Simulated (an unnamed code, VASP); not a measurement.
# Cross-check of C ((5,5) graphene nanotube) between VASP and the unnamed code, part 2 of 2

Aim: how closely do two programs agree when they are given the same cell, functional and k mesh? Of the first pair: The structure shown is the start of the unnamed-code relaxation below; VASP solves that cell, so the two are compared at the walk's first step.

VASP 6.6.1 and the unnamed code.

So far. Step 4 (Differences): The forces differ by 9.5 meV/Å r.m.s., which is 3.5 % of the r.m.s. force of 0.271 eV/Å (both taken over all components). Where the cell holds vacuum, a pressure given here is an average over it and none of the material. Step 5 (unnamed code: relaxation, PBE with D4): This is the run of step 2 again, met here at its other cell.

## Step 6: VASP: single point, PBE with D4, relaxed atoms in a fixed cell, pair 2

Level of this step: PBE with D4; plane waves and PAW (C) (VASP).

The same cell, functional, mesh and smearing now go to VASP, with its own data sets.

File INCAR:

```
SYSTEM = C
PREC = Accurate
ENCUT = 520
EDIFF = 1E-06
NELM = 120
ISMEAR = 0
SIGMA = 0.025
LREAL = Auto
ALGO = Normal
GGA = PE
IVDW = 13
NBANDS = 168
LORBIT = 11
LWAVE = .FALSE.
LCHARG = .FALSE.
ISIF = 2
LASPH = .TRUE.
GGA_COMPAT = .FALSE.
EFERMI = MIDGAP
KPAR = 2
```

File POSCAR:

```
C
1.0
   15.6331600000      0.0000000000      0.0000000000
    0.0000000000     15.7442000000      0.0000000000
    0.0000000000      0.0000000000      7.2952300000
C
60
Direct
    0.7147000000      0.5450000000      0.1724766667
    0.7003300000      0.5889100000      0.0058100000
    0.6470600000      0.6617300000      0.0058100000
    0.6094500000      0.6888700000      0.1724766667
    0.5232500000      0.7166900000      0.1724766667
    0.4767500000      0.7166900000      0.3391433333
    0.3905500000      0.6888700000      0.0058100000
    0.3529400000      0.6617300000      0.1724766667
    0.2996700000      0.5889100000      0.1724766667
    0.2853000000      0.5450000000      0.3391433333
    0.2853000000      0.4550000000      0.0058100000
    0.2996700000      0.4110900000      0.1724766667
    0.3529400000      0.3382700000      0.1724766667
    0.3905500000      0.3111300000      0.3391433333
    0.4767500000      0.2833100000      0.3391433333
    0.5232500000      0.2833100000      0.1724766667
    0.6094500000      0.3111300000      0.1724766667
    0.6470600000      0.3382700000      0.3391433333
    0.7003300000      0.4110900000      0.3391433333
    0.7147000000      0.4550000000      0.1724766667
    0.7147000000      0.5450000000      0.5058100000
    0.7003300000      0.5889100000      0.3391433333
    0.6470600000      0.6617300000      0.3391433333
    0.6094500000      0.6888700000      0.5058100000
    0.5232500000      0.7166900000      0.5058100000
    0.4767500000      0.7166900000      0.6724766667
    0.3905500000      0.6888700000      0.3391433333
    0.3529400000      0.6617300000      0.5058100000
    0.2996700000      0.5889100000      0.5058100000
    0.2853000000      0.5450000000      0.6724766667
    0.2853000000      0.4550000000      0.3391433333
    0.2996700000      0.4110900000      0.5058100000
    0.3529400000      0.3382700000      0.5058100000
    0.3905500000      0.3111300000      0.6724766667
    0.4767500000      0.2833100000      0.6724766667
    0.5232500000      0.2833100000      0.5058100000
    0.6094500000      0.3111300000      0.5058100000
    0.6470600000      0.3382700000      0.6724766667
    0.7003300000      0.4110900000      0.6724766667
    0.7147000000      0.4550000000      0.5058100000
    0.7147000000      0.5450000000      0.8391433333
    0.7003300000      0.5889100000      0.6724766667
    0.6470600000      0.6617300000      0.6724766667
    0.6094500000      0.6888700000      0.8391433333
    0.5232500000      0.7166900000      0.8391433333
    0.4767500000      0.7166900000      0.0058100000
    0.3905500000      0.6888700000      0.6724766667
    0.3529400000      0.6617300000      0.8391433333
    0.2996700000      0.5889100000      0.8391433333
    0.2853000000      0.5450000000      0.0058100000
    0.2853000000      0.4550000000      0.6724766667
    0.2996700000      0.4110900000      0.8391433333
    0.3529400000      0.3382700000      0.8391433333
    0.3905500000      0.3111300000      0.0058100000
    0.4767500000      0.2833100000      0.0058100000
    0.5232500000      0.2833100000      0.8391433333
    0.6094500000      0.3111300000      0.8391433333
    0.6470600000      0.3382700000      0.0058100000
    0.7003300000      0.4110900000      0.0058100000
    0.7147000000      0.4550000000      0.8391433333
```

File KPOINTS:

```
Automatic mesh
0
Gamma
1 1 2
0 0 0
```

The projector-augmented-wave data sets are C (PBE family, release 64).

Run with:

```
$ mpirun -np 8 vasp_std
```

Numbers of over 12 decimals in the logs are rounded to 6 here.

The program printed:

```text
[banner, memory and clock lines left out]
running    8 mpi-ranks, on    1 nodes
[...]
[... a notice as in an earlier step ...]

 LDA part: xc-table for (Slater+PW92), standard interpolation
 POSCAR, INCAR and KPOINTS ok, starting setup
[...]
entering main loop
       N       E                     dE             d eps       ncg     rms          rms(c)
DAV:   1     0.205598533715E+04    0.20560E+04   -0.96642E+04   696   0.114E+03
DAV:   2    -0.232532869274E+03   -0.22885E+04   -0.21736E+04   992   0.283E+02
DAV:   3    -0.571291071422E+03   -0.33876E+03   -0.33633E+03   840   0.110E+02
DAV:   4    -0.582084752232E+03   -0.10794E+02   -0.10735E+02   856   0.238E+01
[...]
DAV:  21    -0.542460257051E+03   -0.45623E-05   -0.15048E-07   512   0.522E-04    0.266E-04
DAV:  22    -0.542460258548E+03   -0.14975E-05   -0.97208E-08   496   0.348E-04    0.123E-04
DAV:  23    -0.542460258898E+03   -0.35007E-06   -0.25979E-08   480   0.220E-04
   1 F= -.54915360E+03 E0= -.54915360E+03  d E =-.165315E-25
```

Parts of OUTCAR (step 6):

```text
  Edisp (eV):   -6.69334

  Total       1.05573     0.96204    53.65750     0.00000     0.00000    -0.00000
  in kB       0.94201     0.85841    47.87785     0.00000     0.00000    -0.00000
  external pressure =       16.56 kB  Pullay stress =        0.00 kB

 POSITION                                       TOTAL-FORCE (eV/Angst)
 -----------------------------------------------------------------------------------
     11.17302      8.58059      1.25826         0.007383      0.002285      0.000000
     10.94837      9.27192      0.04239         0.013387      0.013787      0.000000
     10.11559     10.41841      0.04239         0.008208      0.007212     -0.000000
      9.52763     10.84571      1.25826         0.006371      0.016572     -0.000000
      8.18005     11.28371      1.25826         0.003486      0.013425     -0.000000
      7.45311     11.28371      2.47413        -0.003486      0.013425     -0.000000
      6.10553     10.84571      0.04239        -0.006371      0.016572      0.000000
      5.51757     10.41841      1.25826        -0.008208      0.007212      0.000000
      4.68479      9.27192      1.25826        -0.013387      0.013787     -0.000000
      4.46014      8.58059      2.47413        -0.007383      0.002285      0.000000
      4.46014      7.16361      0.04239        -0.007383     -0.002285      0.000000
      4.68479      6.47228      1.25826        -0.013387     -0.013787     -0.000000
      5.51757      5.32579      1.25826        -0.008208     -0.007212     -0.000000
      6.10553      4.89849      2.47413        -0.006371     -0.016572      0.000000
[...]
-----------------------------------------------------------------------------------
    total drift:                                0.000002      0.000000     -0.000067

  FREE ENERGIE OF THE ION-ELECTRON SYSTEM (eV)
  ---------------------------------------------------
  free  energy   TOTEN  =      -549.1535971568 eV

  energy  without entropy=     -549.1535971568  energy(sigma->0) =     -549.15359716

[... 2 parts as in an earlier step ...]
```

## Step 7: Side by side

Both answers:

| quantity | unnamed code | VASP | difference |
| --- | --- | --- | --- |
| gap on the k mesh (eV) | 0.374 | 0.373 | 0.000 |

The largest component of a force difference here is 16 meV/Å. A gap on the mesh is an upper bound, since the band edges may lie between its points. Where the cell holds vacuum, a pressure given here is an average over it and none of the material.

## Step 8: unnamed code: single point, PBE with D4, pair 3

A single point takes one fixed geometry, so differences don't come from the geometry; what else differs is listed under the comparison.

The cell is taken from a series of runs on this material, whose earlier steps may have relaxed, scaled, displaced or heated it; both programs get it as it stands.

File input.yaml:

```yaml
crystal:
  lattice:
    - [15.63316, 0.0, 0.0]
    - [0.0, 15.7442, 0.0]
    - [0.0, 0.0, 7.29523]
  atoms:
    - { symbol: C, position: [0.71132, 0.54462, 0.17248] }
    - { symbol: C, position: [0.69737, 0.58723, 0.00581] }
    - { symbol: C, position: [0.64454, 0.65942, 0.00581] }
    - { symbol: C, position: [0.60803, 0.68575, 0.17248] }
    - { symbol: C, position: [0.52256, 0.71333, 0.17248] }
    - { symbol: C, position: [0.47744, 0.71333, 0.33914] }
    - { symbol: C, position: [0.39197, 0.68575, 0.00581] }
    - { symbol: C, position: [0.35546, 0.65942, 0.17248] }
    - { symbol: C, position: [0.30263, 0.58723, 0.17248] }
    - { symbol: C, position: [0.28868, 0.54462, 0.33914] }
    - { symbol: C, position: [0.28868, 0.45538, 0.00581] }
    - { symbol: C, position: [0.30263, 0.41277, 0.17248] }
    - { symbol: C, position: [0.35546, 0.34058, 0.17248] }
    - { symbol: C, position: [0.39197, 0.31425, 0.33914] }
    - { symbol: C, position: [0.47744, 0.28667, 0.33914] }
    - { symbol: C, position: [0.52256, 0.28667, 0.17248] }
    - { symbol: C, position: [0.60803, 0.31425, 0.17248] }
    - { symbol: C, position: [0.64454, 0.34058, 0.33914] }
    - { symbol: C, position: [0.69737, 0.41277, 0.33914] }
    - { symbol: C, position: [0.71132, 0.45538, 0.17248] }
    - { symbol: C, position: [0.71132, 0.54462, 0.50581] }
    - { symbol: C, position: [0.69737, 0.58723, 0.33914] }
    - { symbol: C, position: [0.64454, 0.65942, 0.33914] }
    - { symbol: C, position: [0.60803, 0.68575, 0.50581] }
    - { symbol: C, position: [0.52256, 0.71333, 0.50581] }
    - { symbol: C, position: [0.47744, 0.71333, 0.67248] }
    - { symbol: C, position: [0.39197, 0.68575, 0.33914] }
    - { symbol: C, position: [0.35546, 0.65942, 0.50581] }
    - { symbol: C, position: [0.30263, 0.58723, 0.50581] }
    - { symbol: C, position: [0.28868, 0.54462, 0.67248] }
    - { symbol: C, position: [0.28868, 0.45538, 0.33914] }
    - { symbol: C, position: [0.30263, 0.41277, 0.50581] }
    - { symbol: C, position: [0.35546, 0.34058, 0.50581] }
    - { symbol: C, position: [0.39197, 0.31425, 0.67248] }
    - { symbol: C, position: [0.47744, 0.28667, 0.67248] }
    - { symbol: C, position: [0.52256, 0.28667, 0.50581] }
    - { symbol: C, position: [0.60803, 0.31425, 0.50581] }
    - { symbol: C, position: [0.64454, 0.34058, 0.67248] }
    - { symbol: C, position: [0.69737, 0.41277, 0.67248] }
    - { symbol: C, position: [0.71132, 0.45538, 0.50581] }
    - { symbol: C, position: [0.71132, 0.54462, 0.83914] }
    - { symbol: C, position: [0.69737, 0.58723, 0.67248] }
    - { symbol: C, position: [0.64454, 0.65942, 0.67248] }
    - { symbol: C, position: [0.60803, 0.68575, 0.83914] }
    - { symbol: C, position: [0.52256, 0.71333, 0.83914] }
    - { symbol: C, position: [0.47744, 0.71333, 0.00581] }
    - { symbol: C, position: [0.39197, 0.68575, 0.67248] }
    - { symbol: C, position: [0.35546, 0.65942, 0.83914] }
    - { symbol: C, position: [0.30263, 0.58723, 0.83914] }
    - { symbol: C, position: [0.28868, 0.54462, 0.00581] }
    - { symbol: C, position: [0.28868, 0.45538, 0.67248] }
    - { symbol: C, position: [0.30263, 0.41277, 0.83914] }
    - { symbol: C, position: [0.35546, 0.34058, 0.83914] }
    - { symbol: C, position: [0.39197, 0.31425, 0.00581] }
    - { symbol: C, position: [0.47744, 0.28667, 0.00581] }
    - { symbol: C, position: [0.52256, 0.28667, 0.83914] }
    - { symbol: C, position: [0.60803, 0.31425, 0.83914] }
    - { symbol: C, position: [0.64454, 0.34058, 0.00581] }
    - { symbol: C, position: [0.69737, 0.41277, 0.00581] }
    - { symbol: C, position: [0.71132, 0.45538, 0.83914] }
kpoints:
  mp_grid: { grid: [1, 1, 2] }
hamiltonian:
  xc: pbe
  dispersion: d4
scf:
  occupations: { method: gaussian, width: 0.025 }
output:
  forces: true
  populations: true
  dos:
    method: { smearing: { sigma: 0.08 } }
    de: 0.1
    projected: { site_lists: { C: [C] } }
  eigenvalues: true
```

Run with:

```
$ dft run input.yaml --threads 4 --pin off --max-ram 8192MiB --backend cpu --events-out ev --progress --plain --runs-dir out
```

The program printed:

```text
[...]
Crystal: 60 atoms, lattice volume = 1795.587 Å³
Basis set: ecut = 420 eV, 35053 PW (Γ), exchange–correlation on 216×216×100 points (8 copies of the dense FFT grid, shifted against one another)
Bands: 180, of which v1, the nominal top of the filled ones, is band 120 counted from 1 (119 counted from 0)
Symmetry: 24 space group operations
[...]
k-points: 2
[...]
E_kinetic    = 5527.008861
  E_local      = -72832.354043  (includes V_loc(G=0)·N_el)
[...]
k-point 0: bands = [... 116 lower, -2.3906, -2.3906, -1.0464, -1.0464, -0.5745, -0.5745, 0.5699, 0.5699, ... 56 higher]
  k-point 1: bands = [... 116 lower, -3.3622, -3.3622, -2.2791, -2.2791, 0.5025, 0.5025, 0.5455, 0.5455, ... 56 higher]
--- Löwdin populations: 60 sites ---
  site symbol       q [e]
     0      C      3.9570
     1      C      3.9570
     2      C      3.9571
     3      C      3.9570
     4      C      3.9570
     5      C      3.9570
     6      C      3.9570
     7      C      3.9571
[...]
56      C      3.9570
    57      C      3.9571
    58      C      3.9570
    59      C      3.9570
  spilling = 0.010740 (of n_electrons = 240.000000)
```

Wall time 23 s (4 threads of Arm Neoverse V1, shared host); peak memory 3.4 GiB.

## Step 9: VASP: single point, PBE with D4, pair 3

The same cell, functional, mesh and smearing now go to VASP, with its own data sets.

INCAR is that of step 6.

File POSCAR:

```
C
1.0
   15.6331600000      0.0000000000      0.0000000000
    0.0000000000     15.7442000000      0.0000000000
    0.0000000000      0.0000000000      7.2952300000
C
60
Direct
    0.7113200000      0.5446200000      0.1724766667
    0.6973700000      0.5872300000      0.0058100000
    0.6445400000      0.6594200000      0.0058100000
    0.6080300000      0.6857500000      0.1724766667
    0.5225600000      0.7133300000      0.1724766667
    0.4774400000      0.7133300000      0.3391433333
    0.3919700000      0.6857500000      0.0058100000
    0.3554600000      0.6594200000      0.1724766667
    0.3026300000      0.5872300000      0.1724766667
    0.2886800000      0.5446200000      0.3391433333
    0.2886800000      0.4553800000      0.0058100000
    0.3026300000      0.4127700000      0.1724766667
    0.3554600000      0.3405800000      0.1724766667
    0.3919700000      0.3142500000      0.3391433333
    0.4774400000      0.2866700000      0.3391433333
    0.5225600000      0.2866700000      0.1724766667
    0.6080300000      0.3142500000      0.1724766667
    0.6445400000      0.3405800000      0.3391433333
    0.6973700000      0.4127700000      0.3391433333
    0.7113200000      0.4553800000      0.1724766667
    0.7113200000      0.5446200000      0.5058100000
    0.6973700000      0.5872300000      0.3391433333
    0.6445400000      0.6594200000      0.3391433333
    0.6080300000      0.6857500000      0.5058100000
    0.5225600000      0.7133300000      0.5058100000
    0.4774400000      0.7133300000      0.6724766667
    0.3919700000      0.6857500000      0.3391433333
    0.3554600000      0.6594200000      0.5058100000
    0.3026300000      0.5872300000      0.5058100000
    0.2886800000      0.5446200000      0.6724766667
    0.2886800000      0.4553800000      0.3391433333
    0.3026300000      0.4127700000      0.5058100000
    0.3554600000      0.3405800000      0.5058100000
    0.3919700000      0.3142500000      0.6724766667
    0.4774400000      0.2866700000      0.6724766667
    0.5225600000      0.2866700000      0.5058100000
    0.6080300000      0.3142500000      0.5058100000
    0.6445400000      0.3405800000      0.6724766667
    0.6973700000      0.4127700000      0.6724766667
    0.7113200000      0.4553800000      0.5058100000
    0.7113200000      0.5446200000      0.8391433333
    0.6973700000      0.5872300000      0.6724766667
    0.6445400000      0.6594200000      0.6724766667
    0.6080300000      0.6857500000      0.8391433333
    0.5225600000      0.7133300000      0.8391433333
    0.4774400000      0.7133300000      0.0058100000
    0.3919700000      0.6857500000      0.6724766667
    0.3554600000      0.6594200000      0.8391433333
    0.3026300000      0.5872300000      0.8391433333
    0.2886800000      0.5446200000      0.0058100000
    0.2886800000      0.4553800000      0.6724766667
    0.3026300000      0.4127700000      0.8391433333
    0.3554600000      0.3405800000      0.8391433333
    0.3919700000      0.3142500000      0.0058100000
    0.4774400000      0.2866700000      0.0058100000
    0.5225600000      0.2866700000      0.8391433333
    0.6080300000      0.3142500000      0.8391433333
    0.6445400000      0.3405800000      0.0058100000
    0.6973700000      0.4127700000      0.0058100000
    0.7113200000      0.4553800000      0.8391433333
```

KPOINTS is that of step 6.

Run with:

```
$ mpirun -np 8 vasp_std
```

The program printed:

```text
[... set-up lines as in an earlier step ...]
 entering main loop
       N       E                     dE             d eps       ncg     rms          rms(c)
DAV:   1     0.209344725203E+04    0.20934E+04   -0.96873E+04   696   0.114E+03
DAV:   2    -0.229887835761E+03   -0.23233E+04   -0.22060E+04   992   0.285E+02
DAV:   3    -0.573465173168E+03   -0.34358E+03   -0.34118E+03   832   0.111E+02
DAV:   4    -0.584301010280E+03   -0.10836E+02   -0.10777E+02   864   0.239E+01
[...]
DAV:  21    -0.541818524545E+03   -0.53516E-05   -0.25885E-07   504   0.621E-04    0.376E-04
DAV:  22    -0.541818526245E+03   -0.16993E-05   -0.11207E-07   496   0.391E-04    0.170E-04
DAV:  23    -0.541818526668E+03   -0.42286E-06   -0.33298E-08   480   0.244E-04
   1 F= -.54862682E+03 E0= -.54862682E+03  d E =-.489937E-40
```

Hardware: 8 MPI ranks of AMD EPYC 7R43 (Zen 3), shared host.

From OUTCAR (step 9):

```text
  Edisp (eV):   -6.80830

  Total      28.18097    28.20035    66.75769     0.00000     0.00000    -0.00000
  in kB      25.14549    25.16279    59.56697     0.00000     0.00000    -0.00000
  external pressure =       36.63 kB  Pullay stress =        0.00 kB

 POSITION                                       TOTAL-FORCE (eV/Angst)
 -----------------------------------------------------------------------------------
     11.12018      8.57461      1.25826         0.360232     -0.308597      0.000000
     10.90210      9.24547      0.04239         0.101451      0.465097      0.000000
     10.07620     10.38204      0.04239         0.463420     -0.040995     -0.000000
      9.50543     10.79659      1.25826        -0.190067      0.434189      0.000000
      8.16926     11.23081      1.25826         0.400691      0.241624     -0.000000
      7.46390     11.23081      2.47413        -0.400691      0.241624      0.000000
      6.12773     10.79659      0.04239         0.190067      0.434189     -0.000000
      5.55696     10.38204      1.25826        -0.463420     -0.040995      0.000000
      4.73106      9.24547      1.25826        -0.101451      0.465097     -0.000000
      4.51298      8.57461      2.47413        -0.360232     -0.308597     -0.000000
      4.51298      7.16959      0.04239        -0.360232      0.308597     -0.000000
      4.73106      6.49873      1.25826        -0.101451     -0.465097      0.000000
      5.55696      5.36216      1.25826        -0.463420      0.040995     -0.000000
      6.12773      4.94761      2.47413         0.190067     -0.434189     -0.000000
[...]
-----------------------------------------------------------------------------------
    total drift:                                0.000001     -0.000000     -0.000055

  FREE ENERGIE OF THE ION-ELECTRON SYSTEM (eV)
  ---------------------------------------------------
  free  energy   TOTEN  =      -548.6268242571 eV

  energy  without entropy=     -548.6268242571  energy(sigma->0) =     -548.62682426

[... 2 parts as in an earlier step ...]
```

## Step 10: Side by side

The two programs side by side:

| quantity | unnamed code | VASP | difference |
| --- | --- | --- | --- |
| gap on the k mesh (eV) | 0.472 | 0.472 | 0.000 |

Forces on 10 of the 60 atoms, those with the largest forces and the largest differences (eV/Å; atoms numbered as in POSCAR):

| atom | unnamed code x, y, z | VASP x, y, z |
| --- | --- | --- |
| C1 | 0.342, -0.318, 0.000 | 0.360, -0.309, 0.000 |
| C2 | 0.091, 0.457, 0.000 | 0.101, 0.465, 0.000 |
| C9 | -0.091, 0.457, 0.000 | -0.101, 0.465, 0.000 |
| C10 | -0.342, -0.318, 0.000 | -0.360, -0.309, 0.000 |
| C11 | -0.342, 0.318, 0.000 | -0.360, 0.309, 0.000 |
| C12 | -0.091, -0.457, 0.000 | -0.101, -0.465, 0.000 |
| C19 | 0.091, -0.457, 0.000 | 0.101, -0.465, 0.000 |
| C22 | 0.091, 0.457, 0.000 | 0.101, 0.465, 0.000 |
| C29 | -0.091, 0.457, 0.000 | -0.101, 0.465, 0.000 |
| C32 | -0.091, -0.457, 0.000 | -0.101, -0.465, 0.000 |

The forces differ by 9.1 meV/Å r.m.s., which is 3.3 % of the r.m.s. force of 0.272 eV/Å (both taken over all components). A gap on the mesh is an upper bound, since the band edges may lie between its points. Where the cell holds vacuum, a pressure given here is an average over it and none of the material.

## Step 11: Summary of results

```yaml
r_m_s_force_difference_single_point_pbe_with_d4_start_cell_pair_1: 3.5 % of the r.m.s. force
difference_in_gap_on_the_k_mesh_single_point_pbe_with_d4_relaxed_atoms_in_a_fixed_cell_pair_2: 2.6e-4 eV
r_m_s_force_difference_single_point_pbe_with_d4_relaxed_atoms_in_a_fixed_cell_pair_2: 8.2 meV/Å
r_m_s_force_difference_single_point_pbe_with_d4_pair_3: 3.3 % of the r.m.s. force
```

What this shows: The r.m.s. force difference is 3.5 % of the r.m.s. force (single point, PBE with D4, start cell, pair 1), beyond the 3 % picked in this series as the mark of a large difference. 1 further pair of this series is not shown here. Such differences can come from data sets, numerical settings and the points named under the comparisons, not from the functional's error against experiment.

[Lines on the potential files, build, host, timing and source positions are cut from VASP's logs without a mark.]

[Logs are printed without paths, hosts, clocks, repeated set-up lines and the standing remarks that a program may print on its own settings, such as how far it seeks lower states.]

[Hosts, paths, dates, database ids (printed as entryN), source tags and the programs' standing remarks are cut or masked in the printed files.]

[VASP runs that did not converge can be left out without a line of their own.]
